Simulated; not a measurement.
## Calculated field gradients at the nuclei for SnO

The cell is a structure deposited in the COD, its atoms then relaxed with PBE in this cell.

```yaml
crystal:
  lattice:
    - [2.50000, -2.86000, 0.00000]
    - [2.50000, 2.86000, 0.00000]
    - [0.00000, 0.00000, 11.12000]
  atoms:
    - { symbol: Sn, position: [0.00006, 0.99994, 0.98582] }
    - { symbol: Sn, position: [0.99994, 0.00006, 0.48582] }
    - { symbol: Sn, position: [0.49968, 0.50032, 0.27117] }
    - { symbol: Sn, position: [0.50032, 0.49968, 0.77117] }
    - { symbol: O, position: [0.99981, 0.50000, 0.37851] }
    - { symbol: O, position: [0.00019, 0.50000, 0.87851] }
    - { symbol: O, position: [0.50000, 0.00019, 0.37851] }
    - { symbol: O, position: [0.50000, 0.99981, 0.87851] }
```

Sites (sets of like atoms) are named by element and the number of their first atom in this list.

Computed with an electronic-structure code: DFT, PBEsol, plane waves and PAW, scalar-relativistic, 420 eV cutoff, Γ-centred 8×8×3 k-points, Fermi–Dirac smearing 0.02 eV.

V_zz is the principal component of the electric field gradient with the largest magnitude, η = (V_xx − V_yy)/V_zz and C_Q = eQV_zz/h.

¹⁷O: I = 5/2, Q = -25.58 mb. Quadrupole moments are those of Pyykkö's year-2017 table.

```csv
site,atoms (order as listed),first shell,V_zz (10²¹ V/m²),η,C_Q (MHz)
Sn,"1, 2, 3, 4",4 O at 2.24 Å,-17.90,0.32,–
O,"5, 6, 7, 8",4 Sn at 2.24 Å,-4.99,0.42,3.09
```

At Sn V_zz points towards the open side of its shell (within 1°).

Sn has no stable isotope with a ground-state quadrupole moment in the table, so no C_Q is given.

At this cell the PBEsol pressure is -1.4 GPa (principal stresses up to 10 GPa in size), so it isn't the equilibrium cell of PBEsol. The largest force is 0.3 eV/Å, so the atoms aren't at the calculated equilibrium and relaxing them would move these values. Without spin–orbit coupling (the program notes it for Sn) the gradients can shift by some per cent, and by up to a factor of two, as the program warns. The database positions were far from equilibrium, so the relaxed structure may not be the compound's real one.

Time and hardware: the run behind this (8 atoms in its input) took 19 s of wall time on one thread of Intel Xeon 6975P-C (Granite Rapids), with a peak memory of 0.52 GiB. Command: `dft run input.yaml --threads 1 --pin off --max-ram 3072MiB --backend cpu --events-out ev --progress --plain --runs-dir out`. The host was shared with other jobs. The program was a development build.
